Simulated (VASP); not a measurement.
Wanted: the native input for a VASP 6.6.1 run.

```yaml
Task: relaxation of cell and atoms
Functional: PBE
Potentials_or_basis: VASP PAW PBE potentials, release 64 (Al, As)
Cutoff: 600 eV
k_mesh: 8 × 6 × 8
Occupations: gaussian, width 0.02 eV
Spin: no spin polarisation
Further_INCAR_settings: ALGO = Fast; EDIFF = 1e-06; IBRION = 2; EDIFFG = -0.01; NSW = 60; ISIF = 3
```

The structure of AlAs lies in POSCAR:

```
AlAs
1.0
    4.0133978000      0.0000000000      0.0000000000
    0.0000000000      5.6758016000      0.0000000000
    0.0000000000      0.0000000000      4.0133978000
Al As
2 2
Direct
    0.0000000000      0.0000000000      0.0000000000
    0.5000000000      0.5000000000      0.5000000000
    0.0000000000      0.2500000000      0.5000000000
    0.5000000000      0.7500000000      0.0000000000
```

The cell was built by a generator and isn't the measured one.

These files were run (other wordings do the same):

INCAR

```
SYSTEM = AlAs
  ALGO = Fast
  EDIFF = 1E-6
  EDIFFG = -0.01
  ENCUT = 600
  GGA = PE
  IBRION = 2
  ISIF = 3
  ISMEAR = 0
  KPAR = 4
  LASPH = .True.
  LATTICE_CONSTRAINTS = .FALSE. .FALSE. .TRUE.
  LCHARG = .False.
  LREAL = .False.
  LWAVE = .False.
  NELM = 60
  NSW = 60
  PREC = Accurate
  SIGMA = 0.02
```

KPOINTS

```
k-points
0
Gamma
  8 6 8
  0 0 0
```

Potentials or basis: VASP PAW PBE potentials, release 64 (Al, As).

Run with:

```sh
$ cat potpaw_PBE.64/Al/POTCAR potpaw_PBE.64/As/POTCAR > POTCAR
$ mpirun -np 4 vasp_std > vasp.out
```

It gave:

The relaxed volume is 23.64 Å³/atom, the relaxed cell is a = 4.013 Å, b = 5.676 Å, c = 4.152 Å, α = 90.00°, β = 90.00°, γ = 90.00° and the space group after relaxing (to 0.05 Å) is Imm2 (No. 44). The energy gained by relaxing is 26.6 meV/atom. The ionic steps are 6. The pressure after relaxing is 0.0 GPa and the band gap on the k mesh is 1.41 eV.

Caveat: the run breaks the cell's symmetry a little.

It took 38 s on 4 MPI ranks on Intel(R) Xeon(R) 6975P-C (Granite Rapids), on a shared host, peak memory 0.28 GiB a rank.
